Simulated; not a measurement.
Method: DFT PBE, scalar-relativistic, plane waves, PAW. All cells share a 420 eV cutoff and Γ-centred k meshes spaced about 0.3 Å⁻¹ or finer (0.25 for metals, 2π included). No spin polarisation.

These relaxed cells of Sn₂Ge both derive from the diamond lattice, more or less distorted, and differ in how Sn and Ge are arranged on its sites.

Cell 1.

```
Sn Ge
1.0
     4.49798    0.00000    0.00000
    -2.24899    3.89536    0.00000
     0.00000    0.00000   11.05828
Sn Ge
4 2
Direct
  0.33333 0.66667 0.80890
  0.66667 0.33333 0.19110
  0.33333 0.66667 0.54893
  0.66667 0.33333 0.45107
  0.00000 0.00000 0.88670
  0.00000 0.00000 0.11330
```

Cell 2.

```
Sn Ge
1.0
     4.51108    0.00000    0.00000
    -2.25554    3.90671    0.00000
     0.00000    0.00000   11.09077
Sn Ge
4 2
Direct
  0.00000 0.00000 0.87116
  0.33333 0.66667 0.77332
  0.00000 0.00000 0.12884
  0.66667 0.33333 0.22668
  0.33333 0.66667 0.53000
  0.66667 0.33333 0.47000
```

Q: Which of the two orders is favoured, and by what margin per atom?

A: Cell 1 (P-3m1) is lower; cell 2 (P-3m1) lies 51 meV/atom higher. Cell 1, 32.3 Å³/atom, no gap on its mesh: Sn on its first site is surrounded by 3 Ge at 2.74 Å and 1 Sn at 2.87 Å; Sn on its second site has 4 Sn at 2.81–2.87 Å; Ge has 1 Ge at 2.51 Å and 3 Sn at 2.74 Å. Cell 2, 32.6 Å³/atom, no gap on its mesh: Sn on its first site is surrounded by 4 Sn at 2.82–2.86 Å; Sn on its second site is surrounded by 1 Ge at 2.70 Å and 3 Sn at 2.82 Å; Ge has 3 Ge at 2.69 Å and 1 Sn at 2.70 Å.

The zero gap of P-3m1 at 32.3 Å³/atom, P-3m1 at 32.6 Å³/atom may come from the functional, which often closes small gaps. With atoms moved at random, cell 1 came back. Cell 2 had no clear such test and can be a saddle point. Other orderings may lie lower.

Wall-clock times, where recorded: PBE cell relaxation (2 runs, 6 atoms), 3.6 min each on one thread; PBE phonon run, 14 min on 3 threads. They ran on Intel Xeon at 2.7 GHz. Launch command of the longest: `dft run input.yaml --threads 3 --pin off --max-ram 7680MiB --backend cpu --events-out ev --progress --plain --runs-dir out`. Each time covers all that its run computed. The hosts were shared, and the program was a development build.
